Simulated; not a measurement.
A trial structure of PbS was built thus: 5-connected net, two elements alternating (P6_3/mmc, No. 194). Its size is a rough estimate.

```
Pb S
1.0
     4.44520    0.00000    0.00000
    -2.22260    3.84965    0.00000
     0.00000    0.00000    5.13707
Pb S
2 2
Direct
  0.33333 0.66667 0.25000
  0.66667 0.33333 0.75000
  0.66667 0.33333 0.25000
  0.33333 0.66667 0.75000
```

Theory: DFT PBE, scalar-relativistic, plane waves, PAW. Cutoff 420 eV, Gaussian smearing, Γ-centred meshes. Cell and atoms relax first on a coarse mesh and then on a converged one. In between, the cell is made exact in the group found at 0.06 Å. The steps can't lower the symmetry of their start. No spin polarisation.

A guess keeps its type if space group and coordination stay and the shape of the cell changes little (axis ratios within about 15 %, angles within 6°); the volume may change.

Q: Does this structure survive the relaxation?

A: It keeps its type. The symmetry stays P6_3/mmc (No. 194). The volume per atom grows by 50.1 %, from 22.0 to 33.0 Å³. The shortest distance goes from 2.57 Å (Pb–S) to 2.90 Å (Pb–S). The ratio c/a of the conventional cell changes by a factor of 1.04. Counting neighbours within 15 % of an atom's shortest distance, the start has Pb 5, S 5 and the end Pb 5, S 5.

The last run used a 6×6×6 mesh for its 4-atom cell and Gaussian smearing of 0.02 eV. These runs have no spin–orbit coupling, which can matter for Pb. Symmetry constrained the relaxation, so the result can be a saddle point. Another cell of PbS relaxed alike, in P6_3/mmc, lies 14 meV/atom lower, so this cell isn't the stable form at this level.

Wall time of the runs with 4 atoms in the input, where recorded: PBE single point, 2.9 s; PBE cell relaxation (3 runs), 17 to 35 s each. They ran on one thread of Arm Neoverse V2. Launch command: `dft run input.yaml --threads 1 --pin off --max-ram 2560MiB --backend cpu --events-out ev --progress --plain --runs-dir out`. The times give a sense of scale, and aren't a controlled comparison. The hosts were shared, so the times are rough. The program was a development build.
